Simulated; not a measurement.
Elements on the sites of an ideal bcc lattice, at a guessed lattice constant:

```xyz
20
Lattice="-4.7543 4.7543 -1.5848 -4.7543 -1.5848 4.7543 1.5848 4.7543 4.7543" Properties=species:S:1:pos:R:3 pbc="T T T"
Ti   -1.5848    1.5848    1.5848
Ti   -6.3390    3.1695    3.1695
Ti   -4.7543    4.7543    1.5848
Ti   -3.1695    3.1695    3.1695
Ti   -1.5848    4.7543    1.5848
Ti    0.0000    3.1695    3.1695
Ti   -4.7543    4.7543    4.7543
Ti   -3.1695    3.1695    6.3390
Ti   -1.5848    4.7543    4.7543
Cr   -3.1695    3.1695    0.0000
Re    0.0000    0.0000    0.0000
Re   -4.7543    1.5848    1.5848
Re   -3.1695    0.0000    3.1695
Re   -4.7543    1.5848    4.7543
Re   -1.5848    1.5848    4.7543
Re   -7.9238    4.7543    4.7543
Re   -3.1695    6.3390    3.1695
Re   -6.3390    6.3390    6.3390
Re   -4.7543    7.9238    4.7543
Re   -4.7543    4.7543    7.9238
```

Cell and atoms were relaxed without symmetry on coarser meshes and computed once more. These are results of an electronic-structure code, DFT PBEsol, scalar-relativistic, plane waves, PAW, not measurements.

Cutoff 420 eV; k points 5×5×5 on the computed 20-atom cell (Γ-centred); Gaussian smearing, width 0.10 eV; no spin polarisation.

The relaxation ran on 2×2×2 (shifted) k points with a smearing of 0.1 eV, from sites shaken by 0.02 Å.

Q: What does the relaxation give?

A: A volume of 14.76 Å³/atom and no gap on the mesh. It lies 0.28 eV/atom below the elements' standard states (static lattices, no corrections for gases). The atoms leave their sites by 0.06 Å (root mean square) and 0.12 Å at most, and the cell stretches by up to 1.3 % at fixed volume.

```yaml
crystal:
  lattice:
    - [-4.58382, 4.62747, -1.59137]
    - [-4.61247, -1.62167, 4.62254]
    - [1.59912, 4.64413, 4.61054]
  atoms:
    - { symbol: Ti, position: [0.21157, 0.18946, 0.19969] }
    - { symbol: Ti, position: [0.69705, 0.70853, 0.19738] }
    - { symbol: Ti, position: [0.79879, 0.29423, 0.30679] }
    - { symbol: Ti, position: [0.39465, 0.41674, 0.39117] }
    - { symbol: Ti, position: [0.50212, 0.00095, 0.49461] }
    - { symbol: Ti, position: [0.08782, 0.10327, 0.60134] }
    - { symbol: Ti, position: [0.60807, 0.59495, 0.61012] }
    - { symbol: Ti, position: [0.19901, 0.70408, 0.69805] }
    - { symbol: Ti, position: [0.31047, 0.29743, 0.80148] }
    - { symbol: Cr, position: [0.60261, 0.10010, 0.08997] }
    - { symbol: Re, position: [0.99564, 0.00275, 0.99934] }
    - { symbol: Re, position: [0.50124, 0.49947, 0.99987] }
    - { symbol: Re, position: [0.09879, 0.59643, 0.09792] }
    - { symbol: Re, position: [0.29790, 0.80547, 0.29780] }
    - { symbol: Re, position: [0.99838, 0.50213, 0.50017] }
    - { symbol: Re, position: [0.90092, 0.89868, 0.40049] }
    - { symbol: Re, position: [0.69920, 0.19727, 0.70548] }
    - { symbol: Re, position: [0.79953, 0.80360, 0.80016] }
    - { symbol: Re, position: [0.90417, 0.39715, 0.90424] }
    - { symbol: Re, position: [0.40464, 0.90043, 0.90611] }
```

The final mesh leaves forces up to 0.42 eV/Å and stresses up to 1.3 GPa: the relaxation ran on a coarser mesh, so the cell's shape, its bonds and its energy belong partly to that mesh.

Spin-orbit coupling is left out, which matters for the bands of heavy elements. Spin polarisation was left out, and a magnetic state may lie lower.

Cost: 2 runs of about 19 core-minutes in all (earlier runs that led there not counted), on Intel Xeon Platinum 8259CL (Skylake/Cascade Lake) (shared hosts).